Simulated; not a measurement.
## Run on NiF2

System: NiF2, 6 atoms in the cell.

Input (lattice in Å, positions in fractions of it; a bare `kind: paw` takes the build's default datasets)
```yaml
crystal:
  lattice:
    - [4.65, 0, 0]
    - [0, 4.65, 0]
    - [0, 0, 3.084]
  atoms:
    - { symbol: Ni, position: [0, 0, 0], spin: 2 }
    - { symbol: Ni, position: [0.5, 0.5, 0.5], spin: -2 }
    - { symbol: F, position: [0.304, 0.304, 0] }
    - { symbol: F, position: [0.696, 0.696, 0] }
    - { symbol: F, position: [0.804, 0.196, 0.5] }
    - { symbol: F, position: [0.196, 0.804, 0.5] }
kpoints:
  mp_grid: { grid: [4, 4, 6] }
hamiltonian:
  xc: hse06
  pseudopotentials:
    kind: paw
    paw:
      F: "pseudopotentials/pbe/paw/dft_paw_generated_hard_1/F.paw"
      Ni: "pseudopotentials/pbe/paw/dft_paw_generated_hard_1/Ni.paw"
scf:
  occupations: { method: fermi_dirac, width: 0.05 }
  convergence: { dr2_threshold: "1e-9 eV" }
  exx: { energy_threshold: "6e-8 eV", singularity: regularized }
output:
  forces: true
  stress: true
  eigenvalues: true
magnetization:
  spin_polarized: true
```

These are results of HSE06, plane waves, PAW datasets (generated hard set) (development build), not measurements.

Output, in brief

```yaml
Plane-wave_cutoff_used: 700 eV
Pressure: 1.50 GPa
Largest_force: 0.028 eV/Å on F3 and F4 and F5 and F6
Net_moment: 0.00 μB
Gap_on_the_mesh: 6.02 eV
Valence_electrons: 64
Irreducible_k-points: 28
CPU_time: about 40 core-minutes on a shared host
```

```json
{"atom": "Ni1", "Fx (eV/Å)": "0.000", "Fy (eV/Å)": "0.000", "Fz (eV/Å)": "0.000", "moment (μB)": "1.76"}
{"atom": "Ni2", "Fx (eV/Å)": "0.000", "Fy (eV/Å)": "0.000", "Fz (eV/Å)": "0.000", "moment (μB)": "-1.76"}
{"atom": "F3", "Fx (eV/Å)": "-0.020", "Fy (eV/Å)": "-0.020", "Fz (eV/Å)": "0.000", "moment (μB)": "-0.03"}
{"atom": "F4", "Fx (eV/Å)": "0.020", "Fy (eV/Å)": "0.020", "Fz (eV/Å)": "0.000", "moment (μB)": "-0.03"}
{"atom": "F5", "Fx (eV/Å)": "-0.020", "Fy (eV/Å)": "0.020", "Fz (eV/Å)": "0.000", "moment (μB)": "0.03"}
{"atom": "F6", "Fx (eV/Å)": "0.020", "Fy (eV/Å)": "-0.020", "Fz (eV/Å)": "0.000", "moment (μB)": "0.03"}
```
Site moments are counted near each atom and needn't add up to the net moment.

Stress tensor in GPa, compression positive:
```
1.66 0.00 0.00
0.00 1.66 0.00
0.00 0.00 1.19
```

The stress includes the program's correction for the finite plane-wave basis.

A gap read on the mesh is an upper bound of this method's gap, since the mesh can miss a band edge. With open shells the self-consistent state may not be the lowest one. Potentials made with PBE were used with another functional.
